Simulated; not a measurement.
CdO: strain and displacement

```
CELL_PARAMETERS angstrom
0.00000 2.56708 2.56708
2.56708 0.00000 2.56708
2.56708 2.56708 0.00000
ATOMIC_POSITIONS crystal
Cd 0.00000 0.00000 0.00000
O 0.25000 0.25000 0.25000
```

Atom numbers follow the list: Cd1, O2.

The cell was built from the zincblende type and relaxed in the same program, and has space group F-43m; it needn't be a known or the stable phase.

These are results of DFT, PBE, PAW with the program's default frozen-core files, scalar-relativistic, not measurements.

Settings: a Γ-centred 13×13×13 k mesh, Fermi–Dirac smearing of 0.05 eV, cutoff 420 eV, no spin polarisation.

The unchanged cell is at 0.01 GPa, so energy changes include a term −P ΔV where the volume moves.

In a metal, stresses and small energies carry noise from the k mesh.

x, y and z are the Cartesian axes of the cell as listed; fractional coordinates follow a strain, and an engineering shear is twice the off-diagonal strain component.

**Question.** One change gave: energy change +0.3 meV/atom; stress change (xx, yy, zz, yz, xz, xy) -0.14, -0.14, 0.20, 0.00, 0.00, 0.00 GPa, compression positive. Which change was it?
A. atom 2 (O) moved by (0.0000, 0.0000, 0.0300) Å
B. z strained by -1.5 % at fixed volume
C. x and y strained by -2 %, z held

**Answer.** B. For x and y strained by -2 %, z held: energy change +8.5 meV/atom; stress change (xx, yy, zz, yz, xz, xy) 4.15, 4.15, 3.93, 0.00, 0.00, 0.00 GPa, compression positive. For atom 2 (O) moved by (0.0000, 0.0000, 0.0300) Å: energy change +1.1 meV/atom; stress change (xx, yy, zz, yz, xz, xy) 0.06, 0.06, 0.00, 0.00, 0.00, -0.91 GPa, compression positive; change of the force on O2 (0.000, 0.000, -0.149) eV/Å.

**Question.** What force constant does this one finite step give for O2 along its displacement (all its periodic images move with it)?

**Answer.** k = −ΔF·u/|u|² = 4.96 eV/Å², so the force pulls the atom back.

Cost: 4 timed runs behind this (inputs of 2 atoms) needed 9.2 to 18 s of wall time each, on one thread of Arm Neoverse V1 or Arm Neoverse V2. Launch command: `dft run input.yaml --threads 1 --pin off --max-ram 2048MiB --backend cpu --events-out ev --progress --plain --runs-dir out`. The hosts were shared with other jobs. The program was a development build.
